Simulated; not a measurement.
Computed with DFT PBE, scalar-relativistic, plane waves, PAW. All cells share a 420 eV cutoff and Γ-centred k meshes spaced about 0.3 Å⁻¹ or finer (0.25 for metals, 2π included). No spin polarisation.

Relaxed structures of Cs₃TeP₃, with energies over the first row. Coordination counts P or Te atoms around Cs (for each partner element, those within 1.25 times its shortest distance or 1.15 times the sum of covalent radii, where it is the nearest in units of that sum or under 1.3; a slash parts the counts of unlike sites).

| # | form | sites | V (Å³/atom) | coordination | ΔE (meV/atom) |
| --- | --- | --- | --- | --- | --- |
| 1 | P3m1 | Cs 1b, 1c, 1a; Te 1a; P 3d | 45.0 | Cs 6/8/9 | 0 |
| 2 | P-1 | Cs 2i, 1d; Te 1b; P 2i, 1e | 44.7 | Cs 7/8 | 260 |

A further structure, relaxed alike:

```
Cs Te P
1.0
     8.53364    0.00000    0.00000
    -4.26682    7.39035    0.00000
     0.00000    0.00000    4.80758
Cs Te P
3 1 3
Direct
  0.61877 0.00000 0.50000
  0.00000 0.61877 0.50000
  0.38123 0.38123 0.50000
  0.00000 0.00000 0.00000
  0.27963 0.00000 0.00000
  0.00000 0.27963 0.00000
  0.72037 0.72037 0.00000
```

Q: Where does it fall in the ranking, and at what energy?

A: It is the highest, 290 meV/atom above row 1, with space group P-62m (No. 189) and 43.3 Å³/atom. Counting P or Te atoms around Cs, this cell has Cs 8 and row 1 has Cs 6/8/9. Row 1 holds P–P units of three or more atoms (shortest 2.17 Å); in this cell the shortest P–P distance is 4.13 Å. Cs is surrounded by 6 P at 3.76–3.78 Å, 2 Te at 4.04 Å and 6 Cs at 4.61–4.81 Å; Te has 3 P at 2.39 Å and 6 Cs at 4.04 Å; P has 1 Te at 2.39 Å and 6 Cs at 3.76–3.78 Å.

Spin–orbit coupling, which can matter for Te, is left out. With atoms moved at random, row 1 came back, yet its phonons dip to 21i cm⁻¹, so its stability is open. Other cells relaxed within their symmetry can be saddle points.

Wall times, where recorded: PBE cell relaxation (3 runs, 7 atoms), 2.2 to 18 min each on one thread; PBE phonon run, 6.8 min on 3 threads. They ran on Arm Neoverse V1. Launch command of the longest: `dft run input.yaml --threads 1 --pin off --max-ram 2560MiB --backend cpu --events-out ev --progress --plain --runs-dir out`. The times give a sense of scale, and aren't a controlled comparison. The hosts were shared, and the program was a development build.
